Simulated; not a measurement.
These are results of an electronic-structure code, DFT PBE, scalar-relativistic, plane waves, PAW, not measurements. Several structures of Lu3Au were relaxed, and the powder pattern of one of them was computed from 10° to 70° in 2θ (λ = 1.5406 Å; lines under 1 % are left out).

Cu Kα1 powder pattern (kinematic, no thermal factors).
```csv
2θ (°),relative intensity
29.50,100
42.21,78
52.34,28
61.23,13
69.41,37
```

Task: Which structure gives it?
A.

```
Lu Au
1.0
     5.82957    0.00000    0.00000
     0.00000    5.82957    0.00000
     0.00000    0.00000    5.82957
Lu Au
6 2
Direct
  0.25000 0.00000 0.50000
  0.50000 0.75000 0.00000
  0.75000 0.00000 0.50000
  0.50000 0.25000 0.00000
  0.00000 0.50000 0.75000
  0.00000 0.50000 0.25000
  0.00000 0.00000 0.00000
  0.50000 0.50000 0.50000
```

B.

```
Lu Au
1.0
     0.00000    3.67106    3.67106
     3.67106    0.00000    3.67106
     3.67106    3.67106    0.00000
Lu Au
3 1
Direct
  0.25000 0.25000 0.25000
  0.75000 0.75000 0.75000
  0.50000 0.50000 0.50000
  0.00000 0.00000 0.00000
```

C.

```
Lu Au
1.0
    -3.02524    3.02524    3.02524
     3.02524   -3.02524    3.02524
     3.02524    3.02524   -3.02524
Lu Au
3 1
Cartesian
  3.0252 0.0000 0.0000
  0.0000 3.0252 0.0000
  0.0000 0.0000 3.0252
  0.0000 0.0000 0.0000
```

Result: C. Its strongest line, at 2θ = 29.50°, has d = λ/(2 sin θ) = 3.025 Å and is the (2 0 0) reflection of the conventional Im-3m cell with a = 6.050 Å. The others have their strongest lines at 34.4° (A); 34.5° (B).

The cells needn't be stable.
